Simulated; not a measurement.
# MoF₃, a known structure type with other elements, at an estimated volume

```xyz
4
Lattice="3.9675 0.0000 0.0000 0.0000 3.9675 0.0000 0.0000 0.0000 3.9675" Properties=species:S:1:pos:R:3 pbc="T T T"
Mo    0.0000    0.0000    0.0000
F     1.9838    0.0000    0.0000
F     0.0000    1.9838    0.0000
F     0.0000    0.0000    1.9838
```

The numbers come from plane-wave PAW DFT: PBE, with U_eff = 2.99 eV on Mo d (all-electron-ortho-atomic projectors), spin-orbit coupling, 420 eV, 5×5×5 Γ-centred k points, fermi-dirac occupations (width 0.1 eV). Nothing was relaxed.

The state carries no moments; the state need not be the lowest.

Problem. Metal or insulator?

Solution. It is a metal, with about 2.4 states/eV a cell as the mean within 0.25 eV of the Fermi level, mostly Mo d (77 %) and F p (21 %).

Problem. Is the cell too large or too small?

Solution. The pressure is 12.6 GPa (compression positive), so with the atoms held at these fractions the cell would first expand.

Problem. How is the charge shared?

Solution. Bader charges in e: Mo +2.11, F -0.70. In the mean Mo gives up most and F takes most.

Origin: a known structure type with other elements, at an estimated volume, so it need not be a known compound. Caveats: started without moments under time reversal, so no moment could form; the k mesh is coarse if the cell is a metal.

The run behind this (4 atoms in its input) took 43 s of wall time on 2 threads (processor not recorded). The program was a development build.
